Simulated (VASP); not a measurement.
# CdS: optical spectrum of independent particles, by functional and spin-orbit coupling

CdS, P6_3mc (no. 186), 4 atoms in the cell.

| Functional | Spin-orbit coupling | ε at zero frequency, electronic | Refractive index at 633 nm | Refractive index at 1064 nm | Direct gap on the mesh (eV) |
|---|---|---|---|---|---|
| r2SCAN | no | 5.67 | – | 2.50 | 1.64 |
| TB-mBJ | no | 4.35 | 2.18 | 2.11 | 2.71 |
| TB-mBJ | yes | 4.34 | 2.18 | 2.11 | 2.71 |

Limits: The 6×6×4 mesh is coarse for a spectrum: peaks stand apart that a denser mesh merges; rows 1, 2: spin-orbit coupling is left out, which can matter with atoms this heavy; the pull between electron and hole is left out; row 1: the onset follows the functional's gap, which semilocal functionals usually make too small; ε and the spectrum are means over the tensor's diagonal, which can differ by direction here.

## Input of the first row

INCAR:
```
PREC = Accurate ; ENCUT = 320
ISMEAR = 0 ; SIGMA = 0.02
EDIFF = 1E-7 ; LASPH = T
KPAR = 4 ; LWAVE = T
LCHARG = F ; LOPTICS = T
ALGO = Normal ; NBANDS = 42
NEDOS = 2000 ; CSHIFT = 0.1
METAGGA = R2SCAN ; LMIXTAU = T
```

KPOINTS:
```
k-points
0
Gamma
  6 6 4
```

POSCAR:
```
CdS
1.0
    4.1500000000      0.0000000000      0.0000000000
   -2.0750000000      3.5940054257      0.0000000000
    0.0000000000      0.0000000000      6.7370000000
Cd S
2 2
Direct
    0.6666666667      0.3333333333      0.5000000000
    0.3333333333      0.6666666667      0.0000000000
    0.6666666667      0.3333333333      0.8750000000
    0.3333333333      0.6666666667      0.3750000000
```

Commands:
```
cat potpaw_PBE.64/Cd/POTCAR potpaw_PBE.64/S/POTCAR > POTCAR
mpirun -np 4 vasp_std > vasp.out
```

VASP 6.6.1 took 70 s on 4 cores (AMD EPYC 9R45 (Zen 5)), a shared host.
